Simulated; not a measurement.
The calculation used DFT PBE, scalar-relativistic, plane waves, PAW. All cells share a 420 eV cutoff and Γ-centred k meshes spaced at most about 0.3 Å⁻¹ (about 0.25 or finer for metals, 2π included). No spin polarisation.

Temperature and zero-point effects are left out.

Two relaxed structures of Rb3Zn2:

A.

```yaml
crystal:
  lattice:
    - [4.51675, 2.60775, 7.78979]
    - [-4.51675, 2.60775, 7.78979]
    - [0.00000, -5.21549, 7.78979]
  atoms:
    - { symbol: Rb, position: [0.13190, 0.36810, 0.75000] }
    - { symbol: Rb, position: [0.36810, 0.75000, 0.13190] }
    - { symbol: Rb, position: [0.75000, 0.13190, 0.36810] }
    - { symbol: Rb, position: [0.63190, 0.25000, 0.86810] }
    - { symbol: Rb, position: [0.25000, 0.86810, 0.63190] }
    - { symbol: Rb, position: [0.86810, 0.63190, 0.25000] }
    - { symbol: Zn, position: [0.80534, 0.80534, 0.80534] }
    - { symbol: Zn, position: [0.30534, 0.30534, 0.30534] }
    - { symbol: Zn, position: [0.19466, 0.19466, 0.19466] }
    - { symbol: Zn, position: [0.69466, 0.69466, 0.69466] }
```

B.

```yaml
crystal:
  lattice:
    - [6.25065, 0.00000, 0.00000]
    - [-3.12533, 5.41322, 0.00000]
    - [0.00000, 0.00000, 7.73639]
  atoms:
    - { symbol: Rb, position: [0.33333, 0.66667, 0.65894] }
    - { symbol: Rb, position: [0.66667, 0.33333, 0.34106] }
    - { symbol: Rb, position: [0.00000, 0.00000, 0.00000] }
    - { symbol: Zn, position: [0.33333, 0.66667, 0.13789] }
    - { symbol: Zn, position: [0.66667, 0.33333, 0.86211] }
```

Problem. Which would you expect to be lower, and how large is the difference?

Solution. A is lower, by 46 meV/atom. A has space group R-3c (No. 167), 55.1 Å³/atom and no gap on its mesh; B has space group P-3m1 (No. 164), 52.4 Å³/atom and no gap. Counting all near atoms (those within 1.25 times the shortest distance at each site; a plus sign parts nearer from farther groups; a slash parts the counts of unlike sites), A has Rb 4, Zn 1 and B has Rb 11/6+6, Zn 11. The lower one is the more open, so pressure narrows the difference. Even the lower one lies +0.15 eV/atom against the reference forms of the elements (uncorrected), so neither is stable at this level. In A, around Rb lie 4 Zn at 3.68–3.84 Å and 8 Rb at 4.81–4.88 Å; Zn has 1 Zn at 2.59 Å and 6 Rb at 3.68–3.84 Å. In B, Rb on a site of symmetry 3m is surrounded by 1 Zn at 3.71 Å, 4 Zn at 3.94–4.03 Å and 6 Rb at 4.37–4.47 Å; around Rb on a site of symmetry -3m lie 6 Zn at 3.76 Å and 6 Rb at 4.47 Å; around Zn lie 8 Rb at 3.71–4.03 Å and 3 Zn at 4.19 Å. Both come from invented guesses.

Cells relaxed within their symmetry can be saddle points.
